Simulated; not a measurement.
## Run, Yb6Te2Rh

The input, for the program (plane waves, PAW):

```yaml
crystal:
  lattice:
    - [8.191104, -0.032375, -0.017362]
    - [-4.123589, 7.111592, -0.018992]
    - [-0.008455, -0.01556, 4.029643]
  atoms:
    - { symbol: Te, position: [0.350382, 0.644047, 0.02584] }
    - { symbol: Te, position: [0.680632, 0.324011, 0.98112] }
    - { symbol: Yb, position: [0.588049, 0.994504, 0.46166] }
    - { symbol: Yb, position: [0.371499, 0.364049, 0.509993] }
    - { symbol: Yb, position: [0.006328, 0.676809, 0.505695] }
    - { symbol: Rh, position: [0.001593, 0.000666, 0.479278] }
    - { symbol: Yb, position: [0.249306, 0.002146, 0.045348] }
    - { symbol: Yb, position: [0.771944, 0.759843, 0.983294] }
    - { symbol: Yb, position: [0.975941, 0.225337, 0.092739] }
kpoints:
  mp_grid: { grid: [3, 3, 5], shift: [0.5, 0.0, 0.5] }
magnetization:
  spin_polarized: true
scf:
  occupations: { method: fermi_dirac }
  lower_state_search: "off"
  max_iter: 200
hamiltonian:
  pseudopotentials: { kind: paw }
  xc: pbe
basis:
  ecutwfc: 420
  fft_grid_basis: typed
output:
  forces: true
  stress: true
  eigenvalues: true
  bader: true
  populations: true
  elf: true
  write_potential: true
  volumetric_format: npy
  dos:
    e_range: [-12, 8]
    de: 0.05
    projected: { site_lists: { Rh: [Rh], Te: [Te], Yb: [Yb] } }
checkpoint:
  read: saved_state
```

The run starts from an earlier solution of this cell. The state carries no moments; the state need not be the lowest.

Parts of the output:

```
Yb: projections on atomic orbitals take those of the free atom [Kr 4d10] 4f14 5s2 5p6 5d0 6s2, of charge +0.00 (hamiltonian.pseudopotentials.projection_atoms); the dataset's partial waves leave at most 1.5e-4 of an orbital's norm unspanned inside its sphere
Pseudopotentials: kind: paw
Pseudopotential: Te, paw, valence charge 16, recommended cutoff 420 eV (normal), Te.paw
Pseudopotential: Yb, paw, valence charge 24, recommended cutoff 420 eV (normal), Yb.paw
Pseudopotential: Rh, paw, valence charge 17, recommended cutoff 420 eV (normal), Rh.paw
Functional definition: PBE
  exchange = pbe_x(kappa = kappa, mu = beta*pi^2/3)
  correlation = pbe_c(beta = beta)
Crystal: 9 atoms, lattice volume = 234.191 Å³
Basis set: ecut = 420 eV, 4601 PW (Γ), exchange–correlation on 120×120×54 points (8 copies of the dense FFT grid, shifted against one another)
Bands: 116, of which v1, the nominal top of the filled ones, is band 97 counted from 1 (96 counted from 0)
Symmetry: 1 space group operations
Space group: P1 (ITA 1), of the structure as read, at distance tolerance 6.2e-5 Å
k-points: 23 of 45 (time reversal used)
Initial density: read from a saved state, or passed on in memory by an earlier SCF of this step, an earlier step, the calling program or the single point that the run made first
Functional: x = pbe(κ = 0.804, μ = 0.2195), c = pbe(β = 0.0667)
SCF iter   1: F=—  Δρ=1.57e-3  dr2=1.25e-2  dr2_m=0.00e0  M=0.000 μB ∫|m|=0.000 μB
SCF iter   2: F=—  Δρ=3.96e-3  dr2=1.57e-1  dr2_m=0.00e0  M=0.000 μB ∫|m|=0.000 μB  recentre
SCF iter   3: F=—  Δρ=1.44e-3  dr2=1.28e-2  dr2_m=0.00e0  M=0.000 μB ∫|m|=0.000 μB
SCF iter   4: F=—  Δρ=9.58e-4  dr2=2.84e-3  dr2_m=0.00e0  M=0.000 μB ∫|m|=0.000 μB
SCF iter   5: F=—  Δρ=7.74e-4  dr2=2.52e-3  dr2_m=0.00e0  M=0.000 μB ∫|m|=0.000 μB
SCF iter   6: F=—  Δρ=5.20e-4  dr2=8.72e-4  dr2_m=0.00e0  M=0.000 μB ∫|m|=0.000 μB
SCF iter   7: F=—  Δρ=2.23e-4  dr2=4.90e-4  dr2_m=0.00e0  M=0.000 μB ∫|m|=0.000 μB
SCF iter   8: F=—  Δρ=3.33e-4  dr2=1.18e-3  dr2_m=0.00e0  M=0.000 μB ∫|m|=0.000 μB  recentre
SCF iter   9: F=—  Δρ=1.30e-4  dr2=2.35e-4  dr2_m=0.00e0  M=0.000 μB ∫|m|=0.000 μB
SCF iter  10: F=—  Δρ=1.73e-4  dr2=3.06e-4  dr2_m=0.00e0  M=0.000 μB ∫|m|=0.000 μB
…
SCF iter  20: F=—  Δρ=2.01e-5  dr2=5.37e-6  dr2_m=0.00e0  M=0.000 μB ∫|m|=0.000 μB
SCF iter  21: F=—  Δρ=3.47e-5  dr2=1.37e-5  dr2_m=0.00e0  M=0.000 μB ∫|m|=0.000 μB  recentre
SCF iter  22: F=—  Δρ=1.15e-5  dr2=1.31e-6  dr2_m=0.00e0  M=0.000 μB ∫|m|=0.000 μB
SCF iter  23: F=—  Δρ=9.33e-6  dr2=8.29e-7  dr2_m=0.00e0  M=0.000 μB ∫|m|=0.000 μB
SCF iter  24: F=—  Δρ=8.17e-6  dr2=5.32e-7  dr2_m=0.00e0  M=0.000 μB ∫|m|=0.000 μB
SCF iter  25: F=—  Δρ=8.39e-6  dr2=6.26e-7  dr2_m=0.00e0  M=0.000 μB ∫|m|=0.000 μB
SCF iter  26: F=—  Δρ=3.14e-6  dr2=1.17e-7  dr2_m=0.00e0  M=0.000 μB ∫|m|=0.000 μB
SCF iter  27: F=—  Δρ=5.04e-6  dr2=2.41e-7  dr2_m=0.00e0  M=0.000 μB ∫|m|=0.000 μB  recentre
SCF iter  28: F=—  Δρ=6.64e-6  dr2=5.10e-7  dr2_m=0.00e0  M=0.000 μB ∫|m|=0.000 μB
SCF iter  29: F=-103138.4302 eV  Δρ=2.30e-6  dr2=6.06e-8  dr2_m=0.00e0  M=0.000 μB ∫|m|=0.000 μB
Magnetization: 0.0000 μB (96.5000 up, 96.5000 down)
Absolute magnetization: 0.0000 μB (∫|ρ↑−ρ↓|)
Spin contamination: 0.0000 ħ² per cell (⟨S²⟩ above its minimum at these occupations)
Per-site moments (μB) at R_I (Å): [(0.0, 1.2670), (0.0, 1.2158), (0.0, 1.2670), (0.0, 1.2355), (0.0, 1.1074), (0.0, 1.0351), (0.0, 1.1053), (0.0, 1.1389), (0.0, 1.0351)]
Free energy (F): -103138.4302 eV
Harris-Foulkes:  -103138.4302 eV  (|F-HF|=5.30e-8)
Internal energy: -103137.9084 eV  (E = F + TS)
E sigma→0 (E₀):  -103138.1693 eV
Entropy (-TS):   -0.5218 eV (-57.974 meV/atom)
Fermi energy:    14.3539 eV
--- Per-component energies (eV) ---
  E_band       = -67.0404
  E_kinetic    = 3108.3218
  E_local      = -40621.5600  (includes V_loc(G=0)·N_el)
  E_nonlocal   = 2993.2377
  E_hartree    = 18242.7535
  E_xc         = -1470.4270
  E_vxc        = -1733.9529  (∫ρ·V_xc dr)
  E_paw        = -57014.3725  (= ΣΔE_a)
  E_vpaw       = -298.5795  (= ΣTr[D̂ρ^β])
  E_aug_tail   = 0.0005  (compensation charges beyond the density's cutoff)
  E_ewald      = -28375.8625
  E_smearing   = -0.5218  (= −TS)
--- Forces (eV/Å), atoms counted from 1 ---
  atom   1  Te    -0.9361     0.1130    -0.3446
  atom   2  Te    -0.8387     0.7183    -0.0273
  atom   3  Yb     0.1749    -0.4864     0.9689
  atom   4  Yb     0.6254     0.5246     0.4700
  atom   5  Yb     1.5239    -2.1905     0.1728
  atom   6  Rh    -0.1062     0.1426     1.7432
  atom   7  Yb     0.4086     0.3083    -1.2779
  atom   8  Yb    -1.1482    -0.2942     0.0322
  atom   9  Yb     0.2964     1.1643    -1.7372
--- Stress (GPa, compression-positive) ---
        6.7332      -0.3306       0.5823
       -0.3306       7.1531      -0.9201
        0.5823      -0.9201       7.6698
  P = ⅓ Tr σ = 7.1853 GPa (71.853 kbar)
--- Löwdin populations: 9 sites ---
  site symbol       q [e]    m [muB]
     0     Te     15.6442     0.0000
     1     Te     15.5987     0.0000
     2     Yb     24.0818     0.0000
     3     Yb     24.0432     0.0000
     4     Yb     24.0958     0.0000
     5     Rh     16.8458     0.0000
     6     Yb     24.1819     0.0000
     7     Yb     24.1418     0.0000
     8     Yb     24.1013     0.0000
  spilling = 0.0014 (of n_electrons = 193.0000)
--- Bader charges: 9 sites ---
  site symbol  charge [e]  shift [e]    m [muB]
     0     Te     -1.5121     0.0000     0.0000
     1     Te     -1.5270     0.0000     0.0000
     2     Yb      1.0024     0.0000     0.0000
     3     Yb      1.0474     0.0000     0.0000
     4     Yb      0.7997     0.0001     0.0000
     5     Rh     -2.3483     0.0000     0.0000
     6     Yb      0.7364     0.0001     0.0000
     7     Yb      0.8771     0.0001     0.0000
     8     Yb      0.9244     0.0002     0.0000
```

Origin: a cell with some sites substituted, so it need not be a known compound. Caveats: the input typed no starting moments; the k mesh is coarse if the cell is a metal; atoms or cell far from equilibrium; f levels without a U or exact exchange are poorly placed.

The run behind this (9 atoms in its input) needed 6.1 min of wall time on 2 threads (processor not recorded). The program was a development build.
